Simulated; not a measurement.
**Charge transition levels of Sc started on a Si site next to a N vacancy in β-Si3N4 (first site at 0.232, 0.406, 0.417 in fractions of the cell)**

Supercell of 41 atoms (a = 7.625 Å, b = 7.625 Å, c = 8.731 Å, α = 90.00°, β = 90.00°, γ = 120.00°), the single k point (¼, ¼, ¼) without its symmetry partners, the program with PAW and plane waves, without spin–orbit coupling. Each charge state was relaxed with PBEsol; other functionals are single points on PBEsol atoms; where several starts ran, each row takes the lowest. The valence top and gap of the host come from its small cell on a dense mesh, with the band extrema sought between the mesh points, lined up by the mean potential. Energies hold the monopole and alignment terms (assumed dielectric constant 8) and put the Fermi level at the host's valence top.

PBEsol (host gap 4.19 eV):

```
charge  energy less that of q = +2 (eV)  moment (μB)  nearest atoms to the placed atom or the middle of the vacant sites (Å)
    +2                            0.000          0.0                                         N 1.98, N 1.98, N 2.13, Si 2.96
    +1                            0.159          1.0                                         N 1.97, N 1.97, N 2.25, Si 2.88
     0                            0.258          0.0                                          N 1.97, N 1.97, N 2.01, N 2.70
    −1                            2.525          1.0                                         N 2.01, N 2.01, N 2.07, Si 2.62
```

(1) Where do the PBEsol transition levels lie? A level (q/q′) is [E(q′) − E(q)]/(q − q′).

r²SCAN (host gap 4.98 eV):

```
charge  energy less that of q = +2 (eV)  moment (μB)  nearest atoms to the placed atom or the middle of the vacant sites (Å)
    +2                            0.000          0.0                                         N 1.98, N 1.98, N 2.13, Si 2.96
    +1                            0.187          1.0                                         N 1.97, N 1.97, N 2.25, Si 2.88
     0                            0.661          0.0                                          N 1.97, N 1.97, N 2.01, N 2.70
    −1                            3.121          1.0                                         N 2.01, N 2.01, N 2.07, Si 2.62
```

(2) Where do the r²SCAN transition levels lie? A level (q/q′) is [E(q′) − E(q)]/(q − q′).

HSE06 (host gap 5.76 eV):

```csv
charge,energy less that of q = +2 (eV),moment (μB),nearest atoms to the placed atom or the middle of the vacant sites (Å)
+2,0.000,0 (no spin),"N 1.98, N 1.98, N 2.13, Si 2.96"
+1,0.920,1.0,"N 1.97, N 1.97, N 2.25, Si 2.88"
0,1.960,0 (no spin),"N 1.97, N 1.97, N 2.01, N 2.70"
−1,5.052,1.0,"N 2.01, N 2.01, N 2.07, Si 2.62"
```

(3) Where do the HSE06 transition levels lie? A level (q/q′) is [E(q′) − E(q)]/(q − q′).

(4) By HSE06 the formation energies against the elements at the valence top are 1.41 eV (q = +2), 2.33 eV (q = +1), 3.37 eV (q = 0), 6.46 eV (q = −1). Which of these states is stable with the Fermi level 2.88 eV above the valence top?

A level within a few tenths of an eV of an edge may be shallow, or near the edge only because that functional's gap is too small. A cell of this size at one k point can't place a shallow carrier.

Each state relaxed from few starts and may have missed a lower structure; the structure can change with the charge, also beyond the atoms listed.

## Answers

(1) Among the charges computed, from the valence top: (+2/0) at 0.13 eV; (0/−1) at 2.27 eV. The state +1 is never the lowest among those computed.

(2) Among the charges computed, from the valence top: (+2/+1) at 0.19 eV; (+1/0) at 0.47 eV; (0/−1) at 2.46 eV.

(3) Among the charges computed, from the valence top: (+2/+1) at 0.92 eV; (+1/0) at 1.04 eV; (0/−1) at 3.09 eV.

(4) E(q) + q·E_F gives 7.17 eV (q = +2), 5.21 eV (q = +1), 3.37 eV (q = 0), 3.58 eV (q = −1), so q = 0.

Sc next to the N vacancy is an amphoteric deep centre: all three functionals put its acceptor level (0/−1) near mid-gap, and HSE06 puts both donor levels low in the gap. Electron counting explains the pattern. Trivalent Sc on a tetravalent site takes up one of the three electrons left by the missing nitride ion, so the neutral complex keeps two. These probably pair in a bonding combination of the Si dangling orbitals facing the vacancy, which the donor levels then empty. The next electron must enter a higher orbital, hence the wide range of the neutral state. The short Sc–Si contact of 2.62 Å in the −1 state suggests that this orbital has Sc 3d–Si bonding character.

In HSE06 the +1 state is stable only between 0.92 and 1.04 eV, so relaxation probably offsets much of the repulsion between the paired electrons. The PBEsol levels lie too close to the valence top to establish negative-U behaviour. Whether the complex is bound against separate Sc and N vacancies remains open.

Wall-clock times, where recorded: PBEsol single point (5 runs, 2 to 42 atoms), 1.6 to 6.9 s each on 7 to 8 threads, plus one NVIDIA GB300 GPU for 2 of the runs; r2SCAN single point (9 runs, 2 to 42 atoms), 1.8 to 28 s each on 2 to 8 threads, plus one NVIDIA GB300 GPU for 2 of the runs; HSE06 single point (8 runs, 2 to 42 atoms), 8 to 98 s each on 2 to 8 threads, plus one NVIDIA GB300 GPU for 4 of the runs; PBEsol relaxation (4 runs, 41 atoms), 30 to 71 s each on 7 to 8 threads, plus one NVIDIA GB300 GPU for one of the runs. They ran on 2 to 8 threads of Arm Neoverse V2 (where recorded), plus one NVIDIA GB300 GPU for 9 of the runs. Launch command of the longest: `dft run in.yaml --threads 7 --pin off --max-ram 26600MiB --runs-dir r --events-out ev --progress --plain`. Each time covers all that its run computed. Some machines were shared with other jobs. The program was a development build.
